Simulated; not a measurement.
# SnO2: the cell at several levels of theory

An exercise on one series of results from a longer session: the logs are not shown, and one member is left open.

The runs shown are made with an electronic-structure code. PAW datasets, plane waves, zero pressure. All values are calculated for a non-magnetic cell, which may be hypothetical.

## The cell

In-plane lattice: a = 2.605 Å, b = 2.605 Å, γ = 120.0°; thickness between the outer nuclei 2.54 Å. Around Sn lie 6 O at 1.97 Å; around O lie 3 Sn at 1.97 Å.

As a file:

```xyz
3
Lattice="2.6047 0.0000 0.0000 -1.3024 2.2558 0.0000 0.0000 0.0000 18.0000" Properties=species:S:1:pos:R:3 pbc="T T F"
Sn    0.0000    1.5038    9.0000
O     1.3024    0.7519   10.2716
O     1.3024    0.7519    7.7284
```
The sheet repeats along a and b alone.

The first run:

Input file input.yaml:

```yaml
crystal:
  lattice:
    - [2.60473952, 0.0, 0.0]
    - [-1.30236976, 2.2557705946, 0.0]
    - [0.0, 0.0, 18.0]
  atoms:
    - { symbol: Sn, position: [0.3333333333, 0.6666666667, 0.5] }
    - { symbol: O, position: [0.6666666667, 0.3333333333, 0.5706447289] }
    - { symbol: O, position: [0.6666666667, 0.3333333333, 0.4293552711] }
  periodic: [true, true, false]
kpoints:
  mp_grid: { grid: [12, 12, 1] }
hamiltonian:
  xc: pbe
scf:
  occupations: { method: fermi_dirac, width: 0.02 }
relax:
  f_tol: 0.005
  cell: {}
```

Steps of the session up to this table: Relaxation with PBE; r2SCAN: cell and atoms; Relaxation with PBEsol; LDA: cell and atoms; Relaxing with HSE06.

One table of the session follows, with a row left open; its other results are not shown here.

```
 level  a (Å)  area (Å²/atom)
   PBE  3.102           2.778
r2SCAN  3.062           2.707
PBEsol  3.065           2.711
   LDA  3.040           2.667
 HSE06      ?               ?
```

**Question.** Estimate the row for HSE06.

**Answer.** a (Å): 3.055; area (Å²/atom): 2.694. In the column «a (Å)» it lies between LDA (3.040) and r2SCAN (3.062).

In words: The first relaxation changed the area by +41.8 % from the start. LDA gives the smallest cell and PBE the largest; they differ by 4.1 % in area, a mean of 2.0 % in length. The meshes differ: PBE 12×12×1, r2SCAN 12×12×1, PBEsol 12×12×1, LDA 12×12×1, HSE06 6×6×1.

Limits of these values: Warnings in the runs' records: band table not solved further, xc potential rough in thin density, slab cell height set.

Wall-clock times with 3 atoms in the input: PBEsol relaxation, 11 s; LDA relaxation, 12 s; r2SCAN relaxation, 20 s; PBE relaxation, 23 s; HSE06 relaxation, 1.8 min. They ran on one NVIDIA H100 GPU, with one thread of AMD EPYC 7R13 (Zen 3). Each time covers all that its run computed. The hosts were shared, so the times are rough. The program was a development build.
